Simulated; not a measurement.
# What a trial cell of Na2In relaxes into

Computed with DFT PBE, scalar-relativistic, plane waves, PAW. Cutoff 420 eV, Γ-centred k mesh, Gaussian smearing, no spin polarisation in the final step.

The start puts Na2In on the cubic Laves (C15) structure type (Fd-3m, No. 227), with In in place of Mg, Na in place of Cu, at a guessed volume.

```xyz
6
Lattice="0.0000 4.0457 4.0457 4.0457 0.0000 4.0457 4.0457 4.0457 0.0000" Properties=species:S:1:pos:R:3 pbc="T T T"
Na    5.0572    5.0572    5.0572
Na    5.0572    3.0343    3.0343
Na    3.0343    3.0343    5.0572
Na    3.0343    5.0572    3.0343
In    0.0000    0.0000    0.0000
In    2.0229    2.0229    2.0229
```

Steps on the 4×4×4 mesh (6 atoms). 5 of 5 steps are shown, and the free energy counts from the last. Trial steps that were taken back and renewals of the plane-wave basis can be among the rows.

| step | ΔF (meV/atom) | V (Å³/atom) | P (GPa) |
| --- | --- | --- | --- |
| 1 | 117.9 | 22.07 | 7.03 |
| 2 | 23.6 | 25.46 | 2.42 |
| 3 | 3.5 | 27.69 | 0.62 |
| 4 | 1.7 | 28.55 | 0.07 |
| 5 | 0.0 | 28.55 | 0.22 |

A final relaxation ran on a 8×8×8 mesh. The relaxed crystal, Fd-3m (No. 227):

```cif
data_structure
_symmetry_space_group_name_H-M 'Fd-3m:1'
_symmetry_Int_Tables_number 227
_cell_length_a 8.9122
_cell_length_b 8.9122
_cell_length_c 8.9122
_cell_angle_alpha 90.000
_cell_angle_beta 90.000
_cell_angle_gamma 90.000
_cell_volume 707.86
loop_
_atom_site_label
_atom_site_type_symbol
_atom_site_symmetry_multiplicity
_atom_site_Wyckoff_symbol
_atom_site_fract_x
_atom_site_fract_y
_atom_site_fract_z
_atom_site_occupancy
Na1 Na 16 c 0.12500 0.12500 0.12500 1
In1 In 8 b 0.00000 0.00000 0.50000 1
```

For Na2In, the volume per atom is 29.49 Å³, the density is 3.02 g/cm³ and the energy over the elements is 0.07 eV/atom. The gap on the 8×8×8 mesh is 0 eV (a metal).

The zero of energy is the elements' standard structures at the same level; no fitted shifts are applied.

The final run used a 8×8×8 mesh on its 6-atom cell and 0.10 eV smearing. For metals, differences of a few meV/atom aren't resolved.

A structure relaxed within its symmetry needn't be a true minimum.

Cost: 3 runs of about 0.84 core-minutes in all, on Intel Xeon 6975P-C (Granite Rapids) (shared hosts).